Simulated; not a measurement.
Level of theory: DFT PBE, scalar-relativistic, plane waves, PAW. All cells share a 420 eV cutoff and Γ-centred k meshes spaced at most about 0.3 Å⁻¹ (about 0.25 or finer for metals, 2π included). Spin is collinear.

All energies are static (0 K, no zero-point motion).

Compare these two cells of V₂Te₆Mo, each relaxed at this level.

A. (opposed moments near 1.0 μB on the magnetic atoms; signs in the order of the file + − 0 0 0 0 0 0 0)

```yaml
crystal:
  lattice:
    - [3.58636, 0.00000, 0.00000]
    - [-1.79318, 3.10588, 0.00000]
    - [0.00000, 0.00000, 25.37175]
  atoms:
    - { symbol: V, position: [0.00000, 0.00000, 0.16576] }
    - { symbol: V, position: [0.00000, 0.00000, 0.83424] }
    - { symbol: Te, position: [0.33333, 0.66667, 0.09654] }
    - { symbol: Te, position: [0.33333, 0.66667, 0.42921] }
    - { symbol: Te, position: [0.33333, 0.66667, 0.76502] }
    - { symbol: Te, position: [0.33333, 0.66667, 0.90346] }
    - { symbol: Te, position: [0.33333, 0.66667, 0.23498] }
    - { symbol: Te, position: [0.33333, 0.66667, 0.57079] }
    - { symbol: Mo, position: [0.00000, 0.00000, 0.50000] }
```

B. (parallel moments up to 0.9 μB)

```yaml
crystal:
  lattice:
    - [3.57600, 0.00000, 0.00000]
    - [-1.78800, 3.09690, 0.00000]
    - [0.00000, 0.00000, 22.54744]
  atoms:
    - { symbol: V, position: [0.00000, 0.00000, 0.66478] }
    - { symbol: V, position: [0.00000, 0.00000, 0.33522] }
    - { symbol: Te, position: [0.66667, 0.33333, 0.91895] }
    - { symbol: Te, position: [0.66667, 0.33333, 0.25797] }
    - { symbol: Te, position: [0.66667, 0.33333, 0.58755] }
    - { symbol: Te, position: [0.33333, 0.66667, 0.74203] }
    - { symbol: Te, position: [0.33333, 0.66667, 0.08106] }
    - { symbol: Te, position: [0.33333, 0.66667, 0.41245] }
    - { symbol: Mo, position: [0.00000, 0.00000, 0.00000] }
```

Question: Which form is favoured at zero pressure, and by what margin per atom?

Answer: A is lower, by 57 meV/atom. A has space group P-6m2 (No. 187), 31.4 Å³/atom and a gap of 0.08 eV on its mesh; B has space group P-3m1 (No. 164), 27.7 Å³/atom and no gap. Counting Te atoms around Mo and V (those within 1.25 times the shortest such distance or 1.15 times the sum of covalent radii, 1.27 where that leaves under three), A and B both have V 6, Mo 6. Their magnetic states differ too, which can make part of the margin. Both come from invented guesses.

Weakly bound directions are ill-defined at this level, which has no dispersion term (P-6m2, P-3m1), and this can change margins and order among such cells. Spin–orbit coupling, which can matter for Te, is left out. Kohn–Sham gaps at this level usually fall short of measured ones. The missing spin–orbit coupling can work the other way here. The magnetic state reached may not be the lowest. Cells relaxed within their symmetry can be saddle points. Some candidate types were left out of the draw beforehand, so a known form may be missing.
